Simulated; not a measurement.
Structures of WF: which is lowest?

Plane-wave DFT with scalar-relativistic PAW potentials, cutoff 420 eV, Γ-centred meshes chosen by cell and gap, Gaussian smearing with energies taken to zero width. Every cell was relaxed (cell and atoms) in a run of its own, within the symmetry of its start. Functional: PBE.

Relaxed structures (starts from databases or built by putting these elements on another compound's sites):
A. P6_3/mmc, 4 atoms in the computed cell, a = 3.872 Å, c = 4.829 Å; sites (symmetry × multiplicity) W -3m. × 2, F -6m2 × 2; start: built
B. F-43m, 2 atoms in the computed cell, a = 4.848 Å; sites (symmetry × multiplicity) W -43m × 4, F -43m × 4; start: built

**Question.** Rank them by energy. Could pressure change the order?

**Answer.**
| structure | group | E − E(lowest) (meV/atom) | V (Å³/atom) | gap on mesh (eV) |
| --- | --- | --- | --- | --- |
| B | F-43m | 0.0 | 14.25 | 0.00 |
| A | P6_3/mmc | 91 | 15.67 | 0.00 |

B is lowest, 91 meV/atom under A. The lowest is also the densest of these, so pressure wouldn't bring one of the others in at first order. Other structures may lie lower than all of these, and vibrations aren't counted.

Spin-orbit coupling is left out, which matters for the bands of heavy elements. Spin polarisation was left out, and a magnetic state may lie lower.

Of two timed runs behind this (PBE cell relaxation; inputs of 2 to 4 atoms), the shorter needed 23 s of wall time and the longer 25 s, on one thread of Intel Xeon 6975P-C (Granite Rapids). Launch command: `dft run input.yaml --threads 1 --pin off --max-ram 2560MiB --backend cpu --events-out ev --progress --plain --runs-dir out`. The hosts were shared with other jobs. The program was a development build.
